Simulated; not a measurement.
A plane-wave DFT run (scalar-relativistic PAW potentials unless the input names others): input and command.

```yaml
crystal:
  lattice:
    - [5.9987977938, 0.0, 0.0]
    - [0.0, 5.9987977938, 0.0]
    - [0.0, 0.0, 5.9987977938]
  atoms:
    - { symbol: Cd, position: [0.0, 0.5, 0.25] }
    - { symbol: Cd, position: [0.0, 0.5, 0.75] }
    - { symbol: Cd, position: [0.25, 0.0, 0.5] }
    - { symbol: Cd, position: [0.75, 0.0, 0.5] }
    - { symbol: Cd, position: [0.5, 0.75, 0.0] }
    - { symbol: Cd, position: [0.5, 0.25, 0.0] }
    - { symbol: Te, position: [0.0, 0.0, 0.0] }
    - { symbol: Te, position: [0.5, 0.5, 0.5] }
basis:
  ecutwfc: 420
kpoints:
  mp_grid: { grid: [6, 6, 6] }
hamiltonian:
  xc: pbe
  dispersion: d3bjatm
scf:
  occupations: { method: gaussian, width: 0.1 }
output:
  forces: true
  eigenvalues: true
  stress: true
```

```bash
dft run input.yaml --threads 1 --pin off --max-ram 2560MiB --backend cpu --events-out ev --progress --plain --runs-dir out
```

Abridged log:
```
Basis set: ecut = 420 eV, 4169 PW (Γ), exchange–correlation on 90×90×90 points (8 copies of the dense FFT grid, shifted against one another)
Bands: 92, of which v1, the nominal top of the filled ones, is band 76 counted from 1 (75 counted from 0)
Symmetry: 48 space group operations
k-points: 20 of 216
SCF iter   1: F=—  HF=-63488.799762 eV  |F-HF|=—  |Δ(HF+E_count)|=         —  Δρ=1.28e-3  dr2=9.60e-3  ethr=1.77e-3  ⟨swp⟩=6.2  Hψ=6424  notcnv=0  defer=41
SCF iter   2: F=—  HF=-63488.799535 eV  |F-HF|=—  |Δ(HF+E_count)|=   2.27e-4  Δρ=8.76e-4  dr2=4.41e-3  ethr=6.31e-6  ⟨swp⟩=2.0  Hψ=2940  notcnv=0  defer=52
SCF iter   3: F=—  HF=-63488.798724 eV  |F-HF|=—  |Δ(HF+E_count)|=   8.10e-4  Δρ=2.04e-4  dr2=1.35e-4  ethr=2.90e-6  ⟨swp⟩=2.1  Hψ=2491  notcnv=0  defer=52
SCF iter   4: F=—  HF=-63488.798720 eV  |F-HF|=—  |Δ(HF+E_count)|=   4.23e-6  Δρ=1.08e-4  dr2=3.18e-5  ethr=8.86e-8  ⟨swp⟩=2.0  Hψ=2694  notcnv=0  defer=52
SCF iter   5: F=—  HF=-63488.798661 eV  |F-HF|=—  |Δ(HF+E_count)|=   5.93e-5  Δρ=4.18e-5  dr2=4.06e-6  ethr=2.09e-8  ⟨swp⟩=2.0  Hψ=3042  notcnv=0  defer=52
SCF iter   6: F=—  HF=-63488.798660 eV  |F-HF|=—  |Δ(HF+E_count)|=   8.48e-7  Δρ=1.11e-5  dr2=2.28e-7  ethr=2.67e-9  ⟨swp⟩=3.0  Hψ=2791  notcnv=0  defer=52
SCF iter   7: F=-63488.798660 eV  HF=-63488.798660 eV  |F-HF|=1.14e-8  |Δ(HF+E_count)|=   1.09e-7  Δρ=2.86e-6  dr2=3.00e-8  ethr=6.58e-11  ⟨swp⟩=10.4  Hψ=8752  notcnv=0
SCF 1 converged in 7 iterations: F = -63488.798660 eV  dr2 = 3.00e-8
SCF converged after 7 iterations
Free energy (F): -63488.798660 eV
Harris-Foulkes:  -63488.798660 eV  (|F-HF|=1.14e-8)
Internal energy: -63488.763802 eV  (E = F + TS)
E sigma→0 (E₀):  -63488.781231 eV
Entropy (-TS):   -0.034858 eV (-4.357 meV/atom)
Fermi energy:    11.301652 eV
  E_disp       = -2.979709  (pairwise vdW)
--- Forces (eV/Å), atoms counted from 1 ---
  atom   1  Cd     0.00000000     0.00000000     0.00000000
  atom   2  Cd     0.00000000     0.00000000     0.00000000
  atom   3  Cd     0.00000000     0.00000000     0.00000000
  atom   4  Cd     0.00000000     0.00000000     0.00000000
  atom   5  Cd     0.00000000     0.00000000     0.00000000
  atom   6  Cd     0.00000000     0.00000000     0.00000000
  atom   7  Te     0.00000000     0.00000000     0.00000000
  atom   8  Te     0.00000000     0.00000000     0.00000000
--- Stress (GPa, compression-positive) ---
       -2.041043       0.000000       0.000000
        0.000000      -2.041043       0.000000
        0.000000       0.000000      -2.041043
  P = ⅓ Tr σ = -2.0410 GPa (-20.410 kbar)
```

Apart from outputs, empty bands and the relaxation, which only the reference makes, the input differs from a reference run on usual settings in hamiltonian.dispersion: not typed → "d3bjatm". The reference, at the same geometry, ended its own course with pressure -0.01 GPa, largest force 0.000 eV/Å, no gap on the mesh. This run converged in 7 SCF iterations with an energy at zero smearing 372 meV/atom below the reference's (the Hamiltonian itself differs), pressure -2.04 GPa, largest force 0.000 eV/Å, no gap on the mesh.

Time: 25 s on 1 thread of Arm Neoverse V1, with other jobs on the host, peak memory 0.61 GiB.